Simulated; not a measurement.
The calculation used DFT PBE, scalar-relativistic, plane waves, PAW. Cutoff 420 eV, Γ-centred meshes of about 0.25 Å⁻¹ or finer for metals and 0.3 Å⁻¹ for insulators (2π included), Gaussian smearing. No spin polarisation.

All energies are static (0 K, no zero-point motion).

Two forms of Zn2Cd3Se were relaxed alike.

A.

```
CELL_PARAMETERS angstrom
3.85566 0.00000 0.00000
0.00000 3.85566 0.00000
0.00000 0.00000 8.55454
ATOMIC_POSITIONS crystal
Zn 0.00000 0.00000 0.34324
Zn 0.00000 0.00000 0.65676
Cd 0.50000 0.50000 0.17104
Cd 0.50000 0.50000 0.50000
Cd 0.50000 0.50000 0.82896
Se 0.00000 0.00000 0.00000
```

B.

```
CELL_PARAMETERS angstrom
4.26594 0.00000 0.00000
0.00000 4.26594 0.00000
0.00000 0.00000 7.86493
ATOMIC_POSITIONS crystal
Zn 0.50000 0.00000 0.73137
Zn 0.00000 0.50000 0.26863
Cd 0.00000 0.50000 0.75279
Cd 0.50000 0.50000 0.50000
Cd 0.50000 0.00000 0.24721
Se 0.00000 0.00000 0.00000
```

**Question.** Which would you expect to be lower, and how large is the difference?

**Answer.** B is lower, by 21 meV/atom. A has space group P4/mmm (No. 123), 21.2 Å³/atom and no gap on its mesh; B has space group P-4m2 (No. 115), 23.9 Å³/atom and no gap. Counting Cd or Zn atoms around Se (for each partner element, those within 1.25 times its shortest distance or 1.15 times the sum of covalent radii, where it is the nearest in units of that sum or under 1.3; a plus sign parts groups by distance over the sum of covalent radii), A has Se 10 and B has Se 4+4. The lower one is the more open, so pressure narrows the difference. In A, Zn is surrounded by 1 Zn at 2.68 Å, 1 Se at 2.94 Å and 8 Cd at 3.04–3.10 Å; around Cd on a site of symmetry 4mm lie 2 Cd at 2.81–2.93 Å, 4 Se at 3.09 Å and 4 Zn at 3.10 Å; Se has 2 Zn at 2.94 Å, 8 Cd at 3.09 Å and 4 Se at 3.86 Å; 1 more site not described. In B, around Zn lie 2 Cd at 2.80 Å, 2 Se at 3.00 Å and 4 Cd at 3.02 Å; Cd on a site of symmetry 2mm has 2 Se at 2.89 Å, 2 Cd at 2.92 Å and 4 Zn at 3.02 Å; Se is surrounded by 4 Cd at 2.89 Å and 4 Zn at 3.00 Å; 1 more site not described. Both come from trial cells of a structure search.

For metals, differences of a few meV/atom aren't resolved. B has imaginary phonons (to 34i cm⁻¹ on its k mesh, which matters in a metal), so it may be a saddle point. Other cells relaxed within their symmetry can be saddle points.

Wall times, where recorded: PBE cell relaxation (2 runs, 6 atoms), 3.9 to 12 min each on one thread; PBE phonon run, 15 min on 3 threads. They ran on AMD EPYC 7R43 (Zen 3). Launch command of the longest: `dft run input.yaml --threads 3 --pin off --max-ram 7680MiB --backend cpu --events-out ev --progress --plain --runs-dir out`. This isn't a like-for-like benchmark. The hosts were shared, so the times are rough. The program was a development build.
